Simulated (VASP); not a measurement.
# Ag: relaxation of the cell

Ag, Fm-3m (no. 225), 1 atom in the cell. PBE; PAW potentials Ag_sv_GW (PBE set).

What the run is for: choice of potentials; Relaxation passes: 2.

## Input

INCAR.step1:
```
SYSTEM = Ag
GGA      = PE             ! functional
ISMEAR   = 1              ! smearing method
SIGMA    = 0.1            ! smearing width, eV
LWAVE    = .FALSE.        ! write WAVECAR
LCHARG   = .FALSE.        ! write CHGCAR
NSW      = 60             ! ionic steps
PREC     = Accurate       ! precision mode
LASPH    = .TRUE.         ! aspherical terms in the spheres
LREAL    = .FALSE.        ! projectors in reciprocal space
ALGO     = Normal         ! electronic algorithm
EDIFF    = 1E-7           ! SCF threshold, eV
NELM     = 120            ! most SCF steps
GGA_COMPAT= .FALSE.      
IBRION   = 2              ! ionic algorithm
ISIF     = 3              ! what is computed and relaxed
EDIFFG   = -0.005         ! ionic threshold
NELMIN   = 4            
ENCUT    = 540            ! plane-wave cutoff, eV
```

INCAR.step3, as INCAR.step1 but for:
```
- NSW = 60
- IBRION = 2
- ISIF = 3
- EDIFFG = -0.005
- NELMIN = 4
+ ISIF = 2
```

KPOINTS:
```
k-points
0
Gamma
  14 14 14
```

POSCAR.step1:
```
Ag
1.0
    0.0000000000      2.0427500000      2.0427500000
    2.0427500000      0.0000000000      2.0427500000
    2.0427500000      2.0427500000      0.0000000000
Ag
1
Direct
    0.0000000000      0.0000000000      0.0000000000
```

Commands (each step's output is kept before the next begins):
```
cat potpaw_PBE.64/Ag_sv_GW/POTCAR > POTCAR
cp INCAR.step1 INCAR
cp POSCAR.step1 POSCAR
mpirun -np 1 vasp_std > vasp.out
cp CONTCAR POSCAR
mpirun -np 1 vasp_std > vasp.out
cp CONTCAR POSCAR
cp INCAR.step3 INCAR
mpirun -np 1 vasp_std > vasp.out
```

## Result

- Volume (A^3): 17.360
- Pressure left (GPa): 0.01
- Ionic steps: 6
- SCF steps in all: 74

Ionic steps, the passes one after another, each with its plane waves set up anew:

| Step | Energy (eV) | Volume (A^3/atom) | Pressure (GPa) | SCF steps |
|---|---|---|---|---|
| 1 | -0.64881 | 17.0481 | 1.96 | 13 |
| 2 | -0.64945 | 17.5669 | -1.45 | 10 |
| 3 | -0.65052 | 17.3334 | 0.00 | 9 |
| 4 | -0.65519 | 17.3334 | 0.17 | 13 |
| 5 | -0.65520 | 17.3796 | -0.12 | 9 |
| 6 | -0.65521 | 17.3600 | 0.00 | 7 |

The volume after each pass is 17.3333, 17.3600 A^3/atom.

VASP 6.6.1 took 58 s on 1 core (Intel Xeon 6975P-C (Granite Rapids)), a shared host.
